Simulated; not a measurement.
**BaAlGeH: a short molecular-dynamics run**

Aim: set BaAlGeH (a slab, 12 atoms, not relaxed) in motion for 60 steps of 0.5 fs under a Nosé-Hoover thermostat at 2000 K, and see how temperature, energy and positions respond.

Method: DFT PBE, plane waves, PAW, scalar-relativistic, no spin polarisation.

The cell holds 12 atoms (Al3Ba3Ge3H3): a = 4.313 Å, b = 5.051 Å, c = 21.676 Å, α = 90.00°, β = 90.00°, γ = 88.98°.

Structure file:

```
CELL_PARAMETERS angstrom
4.31266 0.00000 0.00000
0.08982 5.05047 0.00000
0.00000 0.00000 21.67597
ATOMIC_POSITIONS crystal
Ba 0.11520 0.98691 0.02338
Ba 0.53603 0.03565 0.19267
Ba 0.08506 0.99443 0.36865
Al 0.05731 0.55456 0.14044
Al 0.56706 0.54892 0.30418
Al 0.08662 0.54523 0.46185
Ge 0.61880 0.46697 0.07754
Ge 0.04455 0.48629 0.25497
Ge 0.59898 0.51172 0.40992
H 0.13834 0.88094 0.14374
H 0.60794 0.87095 0.29928
H 0.07161 0.89841 0.47278
```

The structure above is the start of the run; the results belong to its end.

| quantity | value |
| --- | --- |
| length | 60 steps of 0.5 fs |
| temperature, first and last step | 2000 and 2200 K |
| temperature, second half | mean 1981 K, from 1798 to 2207 K |
| potential energy, second half | +3 meV/atom from the start |
| largest change of the conserved energy | 0.11 meV/atom |
| mean square displacement, second half | H 0.985, Al 0.044, Ge 0.037, Ba 0.012 Å² |

In words: Against a set 2000 K the second half averages 1981 K, going from 1849 to 2200 K over that half. The conserved energy strays from its start by at most 0.11 meV/atom, under 0.1 % of the mean kinetic energy, which is good for a step of 0.5 fs. By the end 1 of 12 atoms (1 H) stand more than 1.39 Å from where they began, which a hop or a large turn of a group can both give. A run of 30 fs with 12 atoms shows the motion but fixes no equilibrium value. The nuclei move classically, without zero-point motion, which matters most for hydrogen.

Q: Write an input and a launch command for the first run that leads to these results.

One input that does so (others would too):

File input.yaml:

```yaml
crystal:
  lattice:
    - [4.312665, 0.0, 0.0]
    - [0.089823, 5.050474, 0.0]
    - [0.0, 0.0, 21.675966]
  atoms:
    - { symbol: Ba, position: [0.115203, 0.98691, 0.023376] }
    - { symbol: Ba, position: [0.53603, 0.035645, 0.192669] }
    - { symbol: Ba, position: [0.085063, 0.994426, 0.368649] }
    - { symbol: Al, position: [0.057313, 0.554559, 0.140444] }
    - { symbol: Al, position: [0.567061, 0.548917, 0.304177] }
    - { symbol: Al, position: [0.086616, 0.545234, 0.46185] }
    - { symbol: Ge, position: [0.618804, 0.466967, 0.077537] }
    - { symbol: Ge, position: [0.044549, 0.486287, 0.254972] }
    - { symbol: Ge, position: [0.598977, 0.511723, 0.409918] }
    - { symbol: H, position: [0.138345, 0.880937, 0.143742] }
    - { symbol: H, position: [0.607939, 0.870949, 0.299275] }
    - { symbol: H, position: [0.071605, 0.898409, 0.47278] }
kpoints:
  mp_grid: { grid: [4, 3, 1] }
magnetization:
  spin_polarized: false
scf:
  occupations: { method: gaussian, width: 0.1 }
hamiltonian:
  pseudopotentials: { kind: paw }
  xc: pbe
basis:
  ecutwfc: 420
md:
  timestep: 0.5
  n_steps: 60
  ensemble: nvt_nose_hoover
  temperature: 2000.0
  initial_velocities: maxwell_boltzmann
  seed: 741419
```

Launch:

```
$ dft run input.yaml --threads 2 --pin off --max-ram 2560MiB --backend cpu --events-out ev --progress --plain --runs-dir out
```

Cost: the run behind this (12 atoms in its input) took 5.9 min of wall time on 2 threads of Arm Neoverse V1, with a peak memory of 0.81 GiB. The host was shared, so the time is rough. The program was a development build.
